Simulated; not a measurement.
## Charge transition levels of Mn started on a Ga site in zincblende GaP

Supercell of 64 atoms (a = 10.877 Å, b = 10.877 Å, c = 10.877 Å, α = 90.00°, β = 90.00°, γ = 90.00°), the single k point (¼, ¼, ¼) without its symmetry partners, the program with PAW and plane waves, without spin–orbit coupling. Each charge state was relaxed with PBEsol; other functionals are single points on PBEsol atoms; where several starts ran, each row takes the lowest. The valence top and gap of the host come from its small cell on a dense mesh, with the band extrema sought between the mesh points, lined up by the mean potential. Energies hold the monopole and alignment terms (assumed dielectric constant 11.1) and put the Fermi level at the host's valence top.

PBEsol (host gap 1.45 eV):

```
charge  energy less that of q = +4 (eV)  moment (μB)  nearest atoms to the placed atom or the middle of the vacant sites (Å)
   +4*                            0.000          4.0                                          P 2.24, P 2.25, P 2.25, P 2.25
   +3*                           -1.272          3.0                                          P 2.22, P 2.24, P 2.24, P 2.24
   +2*                           -2.303          2.0                                          P 2.21, P 2.23, P 2.23, P 2.23
    +1                           -2.887          3.0                                          P 2.28, P 2.28, P 2.28, P 2.29
     0                           -2.793          4.0                                          P 2.31, P 2.31, P 2.31, P 2.32
    −1                           -2.368          5.0                                          P 2.34, P 2.34, P 2.34, P 2.35
```

Question: Where do the PBEsol transition levels lie? A level (q/q′) is [E(q′) − E(q)]/(q − q′).

Answer: Among the charges computed, from the valence top: (+4/+3) at -1.27 eV (with a starred state), below the gap; (+3/+2) at -1.03 eV (with a starred state), below the gap; (+2/+1) at -0.58 eV (with a starred state), below the gap; (+1/0) at 0.09 eV; (0/−1) at 0.42 eV.

r²SCAN (host gap 1.83 eV):

```
charge  energy less that of q = +1 (eV)         moment (μB)  nearest atoms to the placed atom or the middle of the vacant sites (Å)
    +1                            0.000  3.0 (absolute 5.0)                                          P 2.28, P 2.28, P 2.28, P 2.29
     0                           -0.031                 4.0                                          P 2.31, P 2.31, P 2.31, P 2.32
    −1                            0.303                 5.0                                          P 2.34, P 2.34, P 2.34, P 2.35
```

Question: Where do the r²SCAN transition levels lie? A level (q/q′) is [E(q′) − E(q)]/(q − q′).

Answer: Among the charges computed, from the valence top: (+1/0) at -0.03 eV, below the gap; (0/−1) at 0.33 eV.

* the charge sits partly or wholly in a band of the host, so this cell can't place a level with this state, and a match or miss with it says little.

A level within a few tenths of an eV of an edge may be shallow, or near the edge only because that functional's gap is too small. A cell of this size at one k point can't place a shallow carrier.

The alignment term reaches 0.59 eV here, and the levels are uncertain by a good part of that.

By PBEsol the host's top filled band at this k point lies 0.23 eV below the valence top and its lowest empty band 0.27 eV above the conduction edge. A charge in those bands shifts the levels by as much, and the point-charge term doesn't apply to it.

A level outside the gap means that one of its two charge states isn't stable for a Fermi level in the gap, in this cell.

Both functionals put the (0/−1) level in the lower part of the gap, at 0.42 eV in PBEsol and 0.33 eV in r²SCAN, in keeping with the known behaviour of Mn on the Ga site as a fairly deep acceptor. Mn has one valence electron too few for the trivalent site. Accepting one gives a moment of 5.0 μB, as expected for high-spin Mn²⁺ with a half-filled d shell.

Going from −1 to +1, the nearest Mn–P distances shorten, which suggests that electrons leave t₂ states with Mn–P antibonding character. In the +1 state, the r²SCAN absolute moment of 5.0 exceeds the net 3.0 μB, so part of the spin density is antiparallel, probably on phosphorus; this points to p–d hybrid holes rather than a purely ionic d³ ion. The (+1/0) level lies too close to the valence edge to establish a donor state. The neutral moment alone can't separate d⁴ from d⁵ with an antiparallel ligand hole.

Timing: 19 of the runs behind this (inputs of 2 to 64 atoms) needed 1 to 23 s of wall time each (median 12 s), on 2 to 8 threads of Arm Neoverse V2 (where recorded), plus one NVIDIA GB200 or GB300 GPU for 13 of the runs. Of these: PBEsol single point (5 runs, 2 to 64 atoms), 1 to 12 s each on 2 to 8 threads, plus one NVIDIA GB300 GPU for 2 of the runs; r2SCAN single point (8 runs, 2 to 64 atoms), 1.4 to 23 s each on 2 to 8 threads, plus one NVIDIA GB300 GPU for 5 of the runs; PBEsol relaxation (5 runs, 64 atoms), 12 to 15 s each on one NVIDIA GB200 or GB300 GPU, with 8 threads. Each time covers all that its run computed. Some machines were shared, so the times are rough. The program was a development build.
